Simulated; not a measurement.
A trial structure of GaSeF was built thus: random cell by space group and Wyckoff sites (Imm2, No. 44). The dimensions are guesses.

```xyz
3
Lattice="-2.3787 2.9515 2.2216 2.3787 -2.9515 2.2216 2.3787 2.9515 -2.2216" Properties=species:S:1:pos:R:3 pbc="T T T"
Ga    0.0000    2.9515    1.2448
Se    0.0000    0.0000    4.2617
F     2.3787    0.0000    1.4690
```

Method: DFT PBE, scalar-relativistic, plane waves, PAW. Cutoff 420 eV, Gaussian smearing, Γ-centred meshes. Cell and atoms relax first on a coarse mesh, the cell is then made exact in the group found at 0.06 to 0.08 Å, and last on a converged mesh; the steps can't lower the symmetry of their start. No spin polarisation.

A guess keeps its type if space group and coordination stay and the shape of the cell changes little (axis ratios within about 15 %, angles within 6°); the volume may change.

Task: Does it keep its structure type, or change into something else?

Result: It doesn't keep its type. The symmetry stays Imm2 (No. 44). The volume per atom grows by 30.0 %, from 20.8 to 27.0 Å³. The shortest distance goes from 2.00 Å (Ga–F) to 1.77 Å (Ga–F). Counting neighbours within 15 % of an atom's shortest distance, the start has F 1, Ga 1, Se 2 and the end F 1, Ga 1, Se 2. In detail, at the end around Ga lie 1 F at 1.77 Å and 2 Se at 2.34 Å; around Se lie 2 Ga at 2.34 Å; F is surrounded by 1 Ga at 1.77 Å.

```
Ga Se F
1.0
    -1.89804    3.64675    2.92911
     1.89804   -3.64675    2.92911
     1.89804    3.64675   -2.92911
Ga Se F
1 1 1
Direct
  0.71273 0.21273 0.50000
  0.94668 0.94668 0.00000
  0.41051 0.91051 0.50000
```

The zero of energy is the elements' standard structures at the same level (F₂ as a molecule); no fitted shifts are applied.

Task: At what energy does it end?

Result: −1.238 eV/atom.

The last run used an 8×8×8 mesh for its 3-atom cell and Gaussian smearing of 0.02 eV. No dispersion correction is applied, so the spacing and binding between layers, chains or molecules are poorly described. The reference form of Se is held partly by dispersion forces, which this level lacks. Symmetry constrained the relaxation, so the result can be a saddle point. Another cell of the same search, in C2/m, lies 182 meV/atom lower, so this cell isn't the stable form at this level.

Timing: 4 of the runs behind this (PBE cell relaxation; inputs of 3 to 6 atoms) took 43 s to 3.8 min of wall time each, on one thread of Arm Neoverse V1. Launch command: `dft run input.yaml --threads 1 --pin off --max-ram 2560MiB --backend cpu --events-out ev --progress --plain --runs-dir out`. The hosts were shared, and the program was a development build.
